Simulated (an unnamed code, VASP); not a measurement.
# Two plane-wave programs on AlP

```xyz
4
Lattice="3.8310 0.0000 0.0000 0.0000 5.4179 0.0000 0.0000 0.0000 3.8503" Properties=species:S:1:pos:R:3 pbc="T T T"
Al    0.0000    0.0022    0.0000
Al    1.9155    2.7111    1.9251
P     0.0000    1.3523    1.9251
P     1.9155    4.0612    0.0000
```

The cell was built by a generator and isn't the measured one.

Alike in both runs: functional LDA; k mesh 8 × 6 × 8; occupations gaussian, width 0.02 eV; no spin polarisation.

The unnamed code relaxed the structure, and its values are those at the end. VASP's run is a single point on that final structure, the one shown.

|  | VASP | unnamed code |
| --- | --- | --- |
| version | VASP 6.6.1 | unnamed code |
| potentials or method | VASP PAW LDA potentials, release 64 (Al, P) | scalar-relativistic, plane waves, PAW |
| plane-wave cutoff (eV) | 520 | 420 |
| valence electrons in the cell | 16 | 16 |

The unnamed code gave:

```
gap on the k mesh at the Fermi level (eV) : 1.38
least direct gap on the mesh (eV)         : 1.38
pressure (GPa)                            : 0.3
```

**Question.** What did VASP give for the same quantities?

**Answer.** gap on the k mesh at the Fermi level (eV): 1.38; least direct gap on the mesh (eV): 1.38; pressure (GPa): 0.4.

A k mesh can miss the band edges.

How long it took:

- unnamed code: 14 s of wall time on 4 threads of an Intel Xeon at 2.7 GHz, started by `dft run input.yaml --threads 4 --pin off --max-ram 8192MiB --backend cpu --events-out ev --progress --plain --runs-dir out`.

Each time is that of a single run on a shared host, so it is rough. The unnamed code's time covers its whole relaxation, of 4 steps. The unnamed code was a development build. These times show the scale of the cost.
